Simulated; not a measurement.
Input

```yaml
crystal:
  lattice:
    - [-3.0771709509, 3.0771709509, 3.0771709509]
    - [3.0771709509, -3.0771709509, 3.0771709509]
    - [3.0771709509, 3.0771709509, -3.0771709509]
  atoms:
    - { symbol: Cs, position: [0.0, 0.0, 0.0] }
hamiltonian:
  xc: pbe
  pseudopotentials:
    kind: paw
    paw:
      Cs: "pseudopotentials/Cs.paw"
basis:
  ecutwfc: 800
  fft_grid_basis: typed
kpoints:
  mp_grid: { grid: [7, 7, 7], shift: [0, 0, 0] }
magnetization:
  spin_polarized: false
scf:
  occupations: { method: fermi_dirac, width: 0.1 }
  lower_state_search: "off"
output:
  stress: true
```

Output

```
Engine: dft, x86_64-unknown-linux-gnu
Pseudopotentials: kind: paw
Pseudopotential: Cs, paw, valence charge 9, recommended cutoff 420 eV (normal) 
Functional definition: PBE
  parameter kappa = 0.804
  parameter beta = 0.06672455060314922
  exchange = pbe_x(kappa = kappa, mu = beta*pi^2/3)
  correlation = pbe_c(beta = beta)
Crystal: 1 atoms, lattice volume = 116.551 Å³
Basis set: ecut = 800 eV, 5979 PW (Γ)
Bands: 9, of which v1, the nominal top of the filled ones, is band 5 counted from 1 (4 counted from 0)
Symmetry: 48 space group operations
Space group: Im-3m (ITA 229), of the structure as read, at distance tolerance 4.9e-5 Å
k-points: 20 of 343
Non-local potential: Cs, projectors of the file, l = 0: 3, l = 1: 2, l = 2: 2, l = 3: 2
PAW form: soft (Blöchl's): semilocal exchange-correlation on the pseudo side does not see the compensation charge
PAW one-centre angular grid: Cs, 194 points (default); XC on 64 Gauss nodes
Initial density: superposition of atomic densities (neutral atoms: chi_scale 0, normalization atom), corrected by the library's trained network
Initial wavefunctions: pseudopotential atomic-orbital guess
Functional: x = pbe(κ = 0.804, μ = 0.2195149727645171), c = pbe(β = 0.06672455060314922)
SCF iter   1: F=—  HF=-5670.785984 eV  |F-HF|=—  |Δ(HF+E_count)|=         —  Δρ=2.72e-4  dr2=5.15e-5  ethr=1.77e-3  ⟨swp⟩=6.0  Hψ=1493  notcnv=0
SCF iter   2: F=—  HF=-5670.786298 eV  |F-HF|=—  |Δ(HF+E_count)|=   3.14e-4  Δρ=1.60e-4  dr2=3.78e-5  ethr=5.72e-7  ⟨swp⟩=3.5  Hψ=508  notcnv=0
SCF iter   3: F=—  HF=-5670.786323 eV  |F-HF|=—  |Δ(HF+E_count)|=   2.54e-5  Δρ=3.89e-5  dr2=3.91e-6  ethr=4.20e-7  ⟨swp⟩=2.5  Hψ=288  notcnv=0
SCF iter   4: F=—  HF=-5670.786323 eV  |F-HF|=—  |Δ(HF+E_count)|=   1.82e-7  Δρ=1.38e-5  dr2=7.59e-7  ethr=4.34e-8  ⟨swp⟩=1.0  Hψ=180  notcnv=0
SCF iter   5: F=—  HF=-5670.786323 eV  |F-HF|=—  |Δ(HF+E_count)|=   1.65e-7  Δρ=7.05e-6  dr2=1.02e-7  ethr=8.44e-9  ⟨swp⟩=2.0  Hψ=252  notcnv=0
SCF iter   6: F=-5670.786323 eV  HF=-5670.786323 eV  |F-HF|=1.03e-9  |Δ(HF+E_count)|=   5.19e-8  Δρ=1.14e-6  dr2=5.23e-10  ethr=1.11e-9  ⟨swp⟩=4.0  Hψ=542  notcnv=0
SCF 1 converged in 6 iterations: F = -5670.786323 eV  dr2 = 5.23e-10
SCF converged after 6 iterations
Free energy (F): -5670.786323 eV
Harris-Foulkes:  -5670.786323 eV  (|F-HF|=1.03e-9)
Internal energy: -5670.747523 eV  (E = F + TS)
E sigma→0 (E₀):  -5670.766923 eV
Entropy (-TS):   -0.038800 eV (-38.800 meV/atom)
Fermi energy:    2.166032 eV
--- Per-component energies (eV) ---
  E_band       = -92.706423
  E_kinetic    = 140.728102
  E_local      = -396.133372  (includes V_loc(G=0)·N_el)
  E_nonlocal   = 30.215804
  E_hartree    = 138.906286
  E_xc         = -172.852447
  E_vxc        = -124.510058  (∫ρ·V_xc dr)
  E_paw        = -5066.758014  (= ΣΔE_a)
  E_vpaw       = -20.819442  (= ΣTr[D̂ρ^β])
  E_aug_tail   = 0.000000  (compensation charges beyond the density's cutoff)
  E_ewald      = -344.853882
  E_smearing   = -0.038800  (= −TS)
  E_closure    = -0.000000  (closes the sum)
  Σ components = -5670.786323   (vs F -5670.786323, Δ=0.00e0)
--- Stress (GPa, compression-positive) ---
        0.002732      -0.000000      -0.000000
        0.000000       0.002732      -0.000000
       -0.000000      -0.000000       0.002732
  P = ⅓ Tr σ = 0.0027 GPa (0.027 kbar)
```

Launched by

```sh
dft run input.yaml --threads 1 --pin off --max-ram 3584MiB --backend cpu --events-out ev --progress --plain --runs-dir out
```

On 1 thread of Intel(R) Xeon(R) Platinum 8259CL CPU @ 2.50GHz (Skylake/Cascade Lake) (shared host) this took about 3.7 s of wall time and 3.7 s of CPU time.
